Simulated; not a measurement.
All numbers below come from DFT PBE, scalar-relativistic, plane waves, PAW. All cells share a 420 eV cutoff and Γ-centred k meshes spaced at most about 0.3 Å⁻¹ (about 0.25 or finer for metals, 2π included). No spin polarisation.

Each guess is relaxed in cell and atoms at zero pressure, on a coarse mesh first where it starts far from rest and then on a converged one. The steps can't lower the symmetry of the start, but it can rise. Energies are static (0 K, no zero-point motion).

Two unrelaxed guesses for Be2Se3:

A.

```
CELL_PARAMETERS angstrom
3.58578 0.00000 0.00000
0.00000 3.58578 0.00000
0.00000 0.00000 6.64470
ATOMIC_POSITIONS crystal
Be 0.50000 0.00000 0.25601
Be 0.00000 0.50000 0.74399
Se 0.00000 0.00000 0.00000
Se 0.50000 0.00000 0.63162
Se 0.00000 0.50000 0.36838
```

B.

```
CELL_PARAMETERS angstrom
4.43191 0.00000 0.00000
-2.21595 3.83815 0.00000
0.00000 0.00000 5.35112
ATOMIC_POSITIONS crystal
Be 0.33333 0.66667 0.13800
Be 0.66667 0.33333 0.86200
Se 0.00000 0.00000 0.00000
Se 0.33333 0.66667 0.62500
Se 0.66667 0.33333 0.37500
```

Task: Do they relax into the same structure? If not, which is lower?

Result: No. A ends lower, by 249 meV/atom. A: P-4m2 at 17.1 Å³/atom → P-4m2 at 17.4 Å³/atom; B: P-3m1 at 18.2 Å³/atom → P-3m1 at 17.5 Å³/atom. Counting Se atoms around Be (those within 1.25 times the shortest such distance or 1.15 times the sum of covalent radii, 1.27 where that leaves under three), the end of A has Be 6 and the end of B has Be 8. End of A. Conventional cell: a = 3.293 Å, c = 8.011 Å. Around Be lie 6 Se at 2.38–2.50 Å; around Se on a site of symmetry -4m2 lie 4 Be at 2.38 Å; Se on a site of symmetry 2mm has 4 Be at 2.50 Å. End of B. Conventional cell: a = 4.584 Å, c = 4.804 Å. Be is surrounded by 2 Se at 2.37–2.44 Å, 3 Se at 2.65 Å and 3 Se at 2.86 Å; around Se on a site of symmetry -3m lie 6 Be at 2.86 Å and 6 Se at 2.94 Å; Se on a site of symmetry 3m is surrounded by 2 Be at 2.37–2.44 Å, 3 Be at 2.65 Å and 3 Se at 2.94 Å.

Ends held by symmetry can be saddle points. Neither end is the lowest form computed: that has space group P1 (No. 1) and lies 0.47 eV/atom below the better end. Even the lowest of the cells shown lies +0.05 eV/atom against the elements. Weakly bound directions are ill-defined at this level, which has no dispersion term (P-4m2), and this can change margins and order among such cells. Some structure types and database cells were kept out of the candidates from the start, so a known form may be missing.
